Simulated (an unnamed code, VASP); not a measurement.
## Two plane-wave programs on TiTe

```
Ti Te
1.0
     0.00000    3.28838    3.28838
     3.28838    0.00000    3.28838
     3.28838    3.28838    0.00000
Ti Te
1 1
Direct
  0.00000 0.00000 0.00000
  0.25000 0.25000 0.25000
```

Change from the starting cell: volume scaled by 0.98.

Alike in both runs: task single point; functional PBE; k mesh 7 × 7 × 7; occupations fermi-dirac, width 0.05 eV; no spin polarisation.

|  | VASP | unnamed code |
| --- | --- | --- |
| version | VASP 6.6.1 | unnamed code |
| potentials or method | VASP PAW PBE potentials, release 64 (Ti_sv, Te) | unnamed-code PAW |
| plane-wave cutoff (eV) | 520 | 420 |
| valence electrons in the cell | 18 | 28 |

```csv
,VASP,unnamed code,unnamed code less VASP
gap on the k mesh at the Fermi level (eV),none,none,-
pressure (GPa),-5.7,-5.8,-0.02
```

A gap of «none» marks a metal or a gap that the smearing closes. The two sets of potentials don't hold the same shells in valence.

Spin-orbit coupling is left out, which matters for the levels of Te.

Cost of the runs:

- unnamed code: 1.7 s of wall time on 1 thread of an Intel Xeon at 2.3 GHz, started by `dft run input.yaml --threads 1 --pin off --max-ram 3584MiB --backend cpu --events-out ev --progress --plain --runs-dir out`.

Each run was timed once on a shared host, so it is rough. A run may also have computed things that aren't shown. The unnamed code was a development build. These times show the scale of the cost.
